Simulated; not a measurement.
# Two states of FeClO

```xyz
6
Lattice="3.7755 -0.0145 -0.0009 -0.0307 7.9815 -0.0074 -0.0008 -0.0031 3.3366" Properties=species:S:1:pos:R:3 pbc="T T T"
Fe    3.6863    0.7101    1.6454
Cl    1.8163    7.1858    3.3169
O     3.7176    7.3169    0.0104
O     2.0138    0.5137    1.5916
Cl    0.0397    2.4668    0.0738
Fe    1.8789    5.5295    1.6778
```

Single point with PBE. Cutoff 420 eV, PAW datasets, 5×3×5 (shifted by 0.5, 0, 0 steps) k mesh, fermi-dirac filling (width 0.1 eV). The cell carries a charge of -1 e on a uniform background.

State A: Fe1 down, Fe6 up (collinear spin). State B: Fe1 up, Fe6 up (collinear spin).

Problem. Compare the two self-consistent states.

Solution. State A is lower by 12.2 meV an atom at zero smearing; in free energy at this smearing B lies +11.3 meV an atom from A.

```json
{"state": "A", "free energy (meV/atom)": "0.0", "largest moment in a small sphere (μB)": "2.85", "net moment (μB/cell)": "0.31", "gap on mesh (eV)": "metal", "pressure (GPa)": "n/a", "largest force (eV/Å)": "5.45"}
{"state": "B", "free energy (meV/atom)": "11.3", "largest moment in a small sphere (μB)": "2.85", "net moment (μB/cell)": "6.60", "gap on mesh (eV)": "metal", "pressure (GPa)": "n/a", "largest force (eV/Å)": "5.83"}
```

Origin: a cell with a point defect, so it need not be a known compound. Caveats: semilocal functionals often miss the gap of such magnets; the k mesh is coarse if the cell is a metal; atoms or cell far from equilibrium; charged cell with a uniform background.

Of two timed runs behind this (inputs of 6 atoms), the shorter took 2.5 min of wall time and the longer 2.8 min, on one thread of Arm Neoverse V1. Launch command: `dft run input.yaml --threads 1 --pin off --max-ram 2560MiB --backend cpu --events-out ev --progress --plain --runs-dir out`. The hosts were shared, so the times are rough. The program was a development build.
